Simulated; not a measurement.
The calculation used an electronic-structure code, DFT PBE, scalar-relativistic, plane waves, PAW. All cells share a 420 eV cutoff and Γ-centred k meshes spaced at most about 0.3 Å⁻¹ (about 0.25 or finer for metals, 2π included). No spin polarisation.

These are static total energies at zero pressure.

Question: Order these relaxed structures of MgC₂ by energy, lowest first, with the energy over the lowest of them.
1.

```xyz
3
Lattice="3.0318 0.0000 0.0000 0.0000 3.0318 0.0000 0.0000 0.0000 4.0562" Properties=species:S:1:pos:R:3 pbc="T T T"
Mg    0.0000    0.0000    0.0000
C     1.5159    1.5159    1.3994
C     1.5159    1.5159    2.6568
```

2.

```xyz
3
Lattice="6.7525 0.0000 0.0000 -3.3762 5.8478 0.0000 0.0000 0.0000 5.2789" Properties=species:S:1:pos:R:3 pbc="T T T"
Mg    0.0000    0.0000    2.6395
C     0.0000    0.0000    0.6200
C     0.0000    0.0000    4.6589
```

3.

```xyz
3
Lattice="2.6470 0.0000 0.0000 -1.3235 2.2924 0.0000 0.0000 0.0000 4.1586" Properties=species:S:1:pos:R:3 pbc="T T T"
Mg    0.0000    0.0000    0.0000
C     1.3235    0.7641    2.3234
C     0.0000    1.5282    1.8352
```

Answer: 3 (0 meV/atom), 2 (380 meV/atom), 1 (467 meV/atom). Forms: cell 3 P-3m1; cell 2 P6/mmm; cell 1 P4/mmm. Counting C atoms around Mg (those within 1.25 times the shortest such distance or 1.15 times the sum of covalent radii; a plus sign parts nearer from farther groups): cell 3 has Mg 6+6; cell 2 has Mg 2; cell 1 has Mg 8. Cell 3 holds C–C nets (shortest 1.60 Å); cell 2 holds C–C pairs (shortest 1.24 Å); cell 1 holds C–C pairs (shortest 1.26 Å). All come from invented guesses. Even the lowest of the cells shown lies +0.63 eV/atom against the elements.

Weakly bound directions are ill-defined at this level, which has no dispersion term (P6/mmm), and this can change margins and order among such cells. Cells relaxed within their symmetry can be saddle points. Some candidate types were left out of the draw beforehand, so a known form may be missing.
